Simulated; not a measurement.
## Notes on YbSe

```
Yb Se
1.0
    -5.95894   -0.04906   -0.05654
     0.05654   -0.04226    5.92894
     3.05681    5.94863    2.95048
Yb Se
4 4
Cartesian
  -2.7697 2.8705 2.6489
  -0.1462 2.9310 5.4960
  -2.9389 5.7374 5.8973
  -2.7280 0.2169 5.8243
  3.0056 5.8735 3.2007
  -2.7317 0.0886 2.8221
  -2.9240 2.7948 6.0918
  -0.1452 2.7628 2.9856
```

Single point with PBE, collinear spin. Cutoff 420 eV, PAW datasets, 4×4×3 (shifted by 0, 0.5, 0.5 steps) k mesh, fermi-dirac filling (width 0.1 eV).

The state carries no moments; the state need not be the lowest.

(1) Is it stable against the elements?

(2) Which atom feels the largest force, and which way?

(3) Metal or insulator?

(4) What does the stress say?

Origin: a strained cell with displaced atoms, so it need not be a known compound. Caveats: the input typed no starting moments; the k mesh is coarse if the cell is a metal; atoms or cell far from equilibrium; the gap is not wide against the smearing; f levels without a U or exact exchange are poorly placed.

Answers

(1) -1.64 eV an atom against the elements' usual phases (free molecules for gases, crystals otherwise, with no correction for O₂ or N₂), so it is bound against them; other compounds may still compete. Relaxing would lower it.

(2) The largest is on Se7: 3.18 eV/Å, components (-0.66, 1.50, -2.73). It makes 150° with the line to a nearest neighbour, Yb1 at 2.50 Å, pointing away from it.

(3) Counting bands on this mesh leaves a gap of 0.14 eV, but it is narrow, so a finer mesh and a narrower smearing would have to settle it.

(4) The pressure is 3.6 GPa (compression positive), so with the atoms held at these fractions the cell would first expand; the forces are large, so a full relaxation may end otherwise. The principal stresses 0.9, 2.5, 7.4 GPa differ, so its shape would change too.

Time and hardware: the run behind this (8 atoms in its input) took 2.4 min of wall time on one thread (processor not recorded). The program was a development build.
